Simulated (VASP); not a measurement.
# Al7GaN8 (P3m1) in VASP: further runs, part 2 of 3

VASP 6.6.1.

## 3. Phonons, PBEsol

The input, POSCAR:

```
Al7GaN8
1.0
   -0.0000000000      0.0000000000     -5.0133829273
    3.1203395605      5.4045866573     -0.0000000000
    3.1203395605     -5.4045866573      0.0000000000
  Ga              Al              N
     1     7     8
Direct
     0.9993865769632988    0.1666666699999979    0.3333333300000021
     0.0003886437613758    0.1661284712444452    0.8330642306222258
     0.0003886437613758    0.6669357693777742    0.3338715287555548
     0.0003886437613758    0.6669357693777742    0.8330642306222258
     0.5006847754447031    0.3341402277301023    0.6682804654601984
     0.5006847754447031    0.3341402277301023    0.1658597722698977
     0.5008829466808723    0.8333333300000021    0.6666666699999979
     0.5006847754447031    0.8317195345398016    0.1658597722698977
     0.6092368734932684    0.1666666699999979    0.3333333300000021
     0.6205796712530264    0.1662246639366218    0.8331123269683141
     0.6205796712530264    0.6668876730316859    0.3337753360633782
     0.6205796712530264    0.6668876730316859    0.8331123269683141
     0.1218850421474964    0.3367882775802682    0.6735765651605373
     0.1218850421474964    0.3367882775802682    0.1632117224197317
     0.1198792050427491    0.8333333300000021    0.6666666699999979
     0.1218850421474964    0.8264234348394627    0.1632117224197317
```

The input, INCAR.step1:

```
ALGO = Normal
EDIFF = 1E-8
EDIFFG = -0.002
ENCUT = 600
GGA = PS
IBRION = 2
ISIF = 3
ISMEAR = 0
KPAR = 8
LASPH = True
LCHARG = False
LREAL = False
LWAVE = False
NELM = 80
NSW = 40
PREC = Accurate
SIGMA = 0.03
```

The input, INCAR.step2:

```
ALGO = Normal
EDIFF = 1E-8
ENCUT = 600
GGA = PS
IBRION = 6
ISIF = 2
ISMEAR = 0
KPAR = 8
LASPH = True
LCHARG = False
LREAL = False
LWAVE = False
NELM = 80
NFREE = 2
NSW = 1
POTIM = 0.015
PREC = Accurate
SIGMA = 0.03
```

The input, KPOINTS:

```
k-points
0
Gamma
  6 6 4
```

Potentials or basis: VASP PAW PBE potentials, release 64 (Ga_d, Al, N).

Launch:

```console
$ cat potpaw_PBE.64/Ga_d/POTCAR potpaw_PBE.64/Al/POTCAR potpaw_PBE.64/N/POTCAR > POTCAR
$ cp INCAR.step1 INCAR
$ mpirun -np 8 vasp_std > vasp.out
$ cp CONTCAR POSCAR
$ cp INCAR.step2 INCAR
$ mpirun -np 8 vasp_std > vasp.out
```

OUTCAR:

```text
EDIFF = 1E-8
   ENCUT = 600
   GGA = PS
   IBRION = 6
   ISIF = 2
   ISMEAR = 0
   LASPH = True
   LREAL = False
   NELM = 80
   NFREE = 2
   NSW = 1
   POTIM = 0.015
   PREC = Accurate

 ion  position               nearest neighbor table
   1  0.999  0.167  0.333-  14 1.94  13 1.94  16 1.94   9 1.96   6 3.09   5 3.09   8 3.09   6 3.10
                             8 3.10   5 3.10   4 3.12   4 3.12   2 3.12   3 3.12   3 3.12   2 3.12
   2  0.000  0.166  0.833-  13 1.89  14 1.89  15 1.90  10 1.90   7 3.08   5 3.08   6 3.08   5 3.09
                             6 3.09   7 3.09   3 3.12   4 3.12   1 3.12   1 3.12   3 3.13   4 3.13
   3  0.000  0.667  0.334-  16 1.89  14 1.89  15 1.90  11 1.90   7 3.08   8 3.08   6 3.08   8 3.09
                             6 3.09   7 3.09   2 3.12   4 3.12   1 3.12   1 3.12   2 3.13   4 3.13
   4  0.000  0.667  0.833-  13 1.89  16 1.89  15 1.90  12 1.90   7 3.08   5 3.08   8 3.08   8 3.09
                             5 3.09   7 3.09   3 3.12   2 3.12   1 3.12   1 3.12   3 3.13   2 3.13
   5  0.501  0.334  0.668-   9 1.89  10 1.90  12 1.90  13 1.90   2 3.08   4 3.08   2 3.09   4 3.09
                             1 3.09   1 3.10   8 3.11   6 3.11   7 3.12   7 3.12   8 3.14   6 3.14
   6  0.501  0.334  0.166-   9 1.89  10 1.90  11 1.90  14 1.90   2 3.08   3 3.08   2 3.09   3 3.09
                             1 3.09   1 3.10   8 3.11   5 3.11   7 3.12   7 3.12   8 3.14   5 3.14
   7  0.501  0.833  0.667-  12 1.90  11 1.90  10 1.90  15 1.91   4 3.08   3 3.08   2 3.08   4 3.09
                             3 3.09   2 3.09   6 3.12   6 3.12   8 3.12   5 3.12   8 3.12   5 3.12
   8  0.501  0.832  0.166-   9 1.89  11 1.90  12 1.90  16 1.90   3 3.08   4 3.08   3 3.09   4 3.09
                             1 3.09   1 3.10   5 3.11   6 3.11   7 3.12   7 3.12   5 3.14   6 3.14
   9  0.609  0.167  0.333-   6 1.89   5 1.89   8 1.89   1 1.96
  10  0.621  0.166  0.833-   5 1.90   6 1.90   7 1.90   2 1.90
  11  0.621  0.667  0.334-   8 1.90   6 1.90   7 1.90   3 1.90
  12  0.621  0.667  0.833-   5 1.90   8 1.90   7 1.90   4 1.90
  13  0.122  0.337  0.674-   2 1.89   4 1.89   5 1.90   1 1.94
  14  0.122  0.337  0.163-   2 1.89   3 1.89   6 1.90   1 1.94
  15  0.120  0.833  0.667-   4 1.90   3 1.90   2 1.90   7 1.91
  16  0.122  0.826  0.163-   3 1.89   4 1.89   8 1.90   1 1.94

  LATTYP: Found a hexagonal cell.
 ALAT       =     6.2404426655
 C/A-ratio  =     0.8033406245

  Lattice vectors:

 A1 = (   3.1202213320,   5.4043818796,   0.0000000000)
 A2 = (   3.1202213320,  -5.4043818796,   0.0000000000)
 A3 = (   0.0000000000,   0.0000000000,  -5.0132011081)

Analysis of symmetry for initial positions (statically):
=====================================================================
 Subroutine PRICEL returns:
 Original cell was already a primitive cell.

 Routine SETGRP: Setting up the symmetry group for a
 hexagonal supercell.

 Subroutine GETGRP returns: Found  6 space group operations
 (whereof  2 operations were pure point group operations)
 out of a pool of 24 trial point group operations.
[... 209 lines left out ...]

 Free energy of the ion-electron system (eV)
  ---------------------------------------------------
  ext. energy  EPLUGINS =         0.00000000
  ---------------------------------------------------
  free energy    TOTEN  =      -122.70307746 eV

  energy without entropy =     -122.70307746  energy(sigma->0) =     -122.70307746

------------------------ aborting loop because EDIFF is reached ----------------------------------------

  FORCE on cell =-STRESS in cart. coord.  units (eV):
  Direction    XX          YY          ZZ          XY          YZ          ZX
  --------------------------------------------------------------------------------------
  -------------------------------------------------------------------------------------
  Total        0.0030852      0.0030852      0.0036312      0.0000000      0.0000000      0.0000000
  in kB        0.0292356      0.0292356      0.0344100      0.0000000      0.0000000      0.0000000
  external PRESSURE =       0.0309604 kB  Pullay stress =       0.0000000 kB
[... 131 lines left out ...]
  FREE ENERGIE OF THE ION-ELECTRON SYSTEM (eV)
  ---------------------------------------------------
  free  energy   TOTEN  =      -122.7009559196 eV

  energy  without entropy=     -122.7009559196  energy(sigma->0) =     -122.70095592

[... ionic steps 4 to 30 ...]

--------------------------------------- Ionic step       31  -------------------------------------------

 number of electron      73.9999992 magnetization

------------------------ aborting loop because EDIFF is reached ----------------------------------------
[... 95 lines left out ...]
--------------------------------------- Ionic step       33  -------------------------------------------

 number of electron      73.9999992 magnetization

 Free energy of the ion-electron system (eV)
  ---------------------------------------------------
  ext. energy  EPLUGINS =         0.00000000
  ---------------------------------------------------
  free energy    TOTEN  =      -122.70093080 eV

  energy without entropy =     -122.70093080  energy(sigma->0) =     -122.70093080

 E-fermi :   6.0797     XC(G=0): -11.2154

 val. band max:        5.9069645115   @ k =   0.0000   0.0000   0.0000
 cond. band min:       9.7042428562   @ k =   0.0000   0.0000   0.0000
 fundamental gap:      3.7972783446
 Fermi energy:         6.0796996660

 k-point     1 :       0.0000    0.0000    0.0000
  band No.  band energies     occupation
      1      -9.3338      2.00000
      2      -7.8458      2.00000
      3      -7.8421      2.00000
      4      -7.8421      2.00000
      5      -7.3359      2.00000
      6      -6.9128      2.00000
[... 1165 lines left out ...]
     45      12.5502      0.00000
     46      14.2177      0.00000

 [... further k-points ...]
[... 5 lines left out ...]
  --------------------------------------------------------------------------------------
  -------------------------------------------------------------------------------------
  Total       -0.0772771     -0.0772771      0.1830765      0.0000000     -0.0000000      0.0000000
  in kB       -0.7322927     -0.7322927      1.7348683      0.0000000     -0.0000000      0.0000000
  external PRESSURE =       0.0900943 kB  Pullay stress =       0.0000000 kB
[... 31 lines left out ...]
  FREE ENERGIE OF THE ION-ELECTRON SYSTEM (eV)
  ---------------------------------------------------
  free  energy   TOTEN  =      -122.7009308017 eV

  energy  without entropy=     -122.7009308017  energy(sigma->0) =     -122.70093080

 INTERNAL STRAIN TENSORS FROM DISPLACED ATOMS
 ============================================

 INTERNAL STRAIN TENSOR FOR ION    1 for displacements in x,y,z  (eV/Angst):
          X           Y           Z          XY          YZ          ZX
  --------------------------------------------------------------------------------
  x     0.00000     0.00000     0.00000    -9.16495     0.00000    -6.11510
  y    -9.16495     9.16495    -0.00000    -0.00000    -6.11507    -0.00000
  z    -5.51061    -5.51061    10.82628     0.00000     0.00000     0.00000
[... 8 lines left out ...]
 INTERNAL STRAIN TENSOR FOR ION   16 for displacements in x,y,z  (eV/Angst):
          X           Y           Z          XY          YZ          ZX
  --------------------------------------------------------------------------------
  x    -0.52179     0.11235     0.24437    10.34807    -0.52121     5.48861
  y    10.59600   -10.83239     0.14109    -0.31707     6.09044    -0.52121
  z     5.58825     6.21060   -12.59332    -0.53897     0.07634     0.13223

 Eigenvectors and eigenvalues of the dynamical matrix
   1 f  =   22.117273 THz   138.966926 2PiTHz  737.752823 cm-1    91.469651 meV
   2 f  =   22.117273 THz   138.966926 2PiTHz  737.752823 cm-1    91.469651 meV
   3 f  =   21.853110 THz   137.307142 2PiTHz  728.941301 cm-1    90.377162 meV
   4 f  =   21.525272 THz   135.247275 2PiTHz  718.005798 cm-1    89.021333 meV
   5 f  =   21.525272 THz   135.247275 2PiTHz  718.005798 cm-1    89.021333 meV
   6 f  =   21.396574 THz   134.438642 2PiTHz  713.712900 cm-1    88.489082 meV
[... 37 lines left out ...]
  44 f  =    5.434156 THz    34.143807 2PiTHz  181.263922 cm-1    22.473852 meV
  45 f  =    5.434156 THz    34.143807 2PiTHz  181.263922 cm-1    22.473852 meV
  46 f/i=    0.001650 THz     0.010367 2PiTHz    0.055038 cm-1     0.006824 meV
  47 f/i=    0.001989 THz     0.012496 2PiTHz    0.066337 cm-1     0.008225 meV
  48 f/i=    0.001989 THz     0.012496 2PiTHz    0.066337 cm-1     0.008225 meV

 ELASTIC MODULI CONTR FROM IONIC RELAXATION (kBar)
 Direction    XX          YY          ZZ          XY          YZ          ZX
 --------------------------------------------------------------------------------
 XX        -721.7576    342.4472    405.4786      0.0000    -14.3234     -0.0000
 YY         342.4472   -721.7576    405.4786     -0.0000     14.3234      0.0000
 ZZ         405.4786    405.4786   -871.6401     -0.0000      0.0000      0.0000
 XY           0.0000     -0.0000     -0.0000   -532.1024      0.0000    -14.3234
 YZ         -14.3234     14.3234      0.0000      0.0000   -156.2385      0.0000
 ZX           0.0000     -0.0000      0.0000    -14.3234      0.0000   -156.2388
 --------------------------------------------------------------------------------
```

It took 41 min on 8 MPI ranks of Intel Xeon Platinum 8488C (Sapphire Rapids), shared host; peak memory 1.1 GiB.

What came out:

| Quantity | Value |
| --- | --- |
| Highest phonon frequency at Γ, LO-TO splitting left out | 738 cm⁻¹ |

Phonon frequencies in cm⁻¹ (negative: imaginary):
```
              q point                                                                                                                                                                                frequencies
(0.000, 0.000, 0.000)  0 0 0 181 181 220 223 226 226 297 297 306 306 334 357 394 394 450 450 490 504 504 509 528 595 600 600 620 642 642 650 654 654 657 657 659 669 669 673 673 679 706 714 718 718 729 738 738
```

Caveat: the PAW data sets were made with another functional, which shifts forces and pressure a little.

(Continued in part 3 of 3.)
